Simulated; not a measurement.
All numbers below come from an electronic-structure code, DFT PBE, scalar-relativistic, plane waves, PAW. Cutoff 420 eV, Γ-centred meshes of about 0.25 Å⁻¹ or finer for metals and 0.3 Å⁻¹ for insulators (2π included), Gaussian smearing. No spin polarisation.

These are static total energies at zero pressure.

Compare these two cells of Ta₅F₂, each relaxed at this level.

1.

```
CELL_PARAMETERS angstrom
-1.62249 1.62249 13.14713
1.62249 -1.62249 13.14713
1.62249 1.62249 -13.14713
ATOMIC_POSITIONS crystal
Ta 0.12982 0.12982 0.00000
Ta 0.87018 0.87018 0.00000
Ta 0.56520 0.56520 0.00000
Ta 0.43479 0.43479 0.00000
Ta 0.00000 0.00000 0.00000
F 0.20095 0.20095 0.00000
F 0.79905 0.79905 0.00000
```

2.

```
CELL_PARAMETERS angstrom
3.27947 0.00000 0.00000
0.00000 3.27947 0.00000
0.00000 0.00000 10.07546
ATOMIC_POSITIONS crystal
Ta 0.50000 0.50000 0.16644
Ta 0.50000 0.50000 0.83356
Ta 0.00000 0.00000 0.00000
Ta 0.00000 0.00000 0.33192
Ta 0.00000 0.00000 0.66808
F 0.00000 0.50000 0.50000
F 0.50000 0.00000 0.50000
```

Question: Which would you expect to be lower, and how large is the difference?

Answer: Cell 1 is lower, by 53 meV/atom. Cell 1 has space group I4/mmm (No. 139), 19.8 Å³/atom and no gap on its mesh; cell 2 has space group P4/mmm (No. 123), 15.5 Å³/atom and no gap. Counting Ta atoms around F (those within 1.25 times the shortest such distance or 1.15 times the sum of covalent radii, 1.27 where that leaves under three), cell 1 has F 1 and cell 2 has F 4. Both come from trial cells of a structure search.

These runs have no spin–orbit coupling, which can matter for Ta. In I4/mmm, P4/mmm an odd number of electrons in the primitive cell allows no gap without spin; a larger cell or a magnetic state could open one. Trial moments fell under 0.15 μB along the way in I4/mmm and P4/mmm; another start might hold them. With atoms moved at random, cell 1 and cell 2 came back.

Wall time of the runs with 7 atoms in the input, where recorded: PBE single point (4 runs), 22 to 98 s each; PBE cell relaxation (2 runs), 1.7 to 9.8 min each. They ran on one thread of Arm Neoverse V2. Launch command: `dft run input.yaml --threads 1 --pin off --max-ram 2560MiB --backend cpu --events-out ev --progress --plain --runs-dir out`. Each time covers all that its run computed. The hosts were shared with other jobs. The program was a development build.
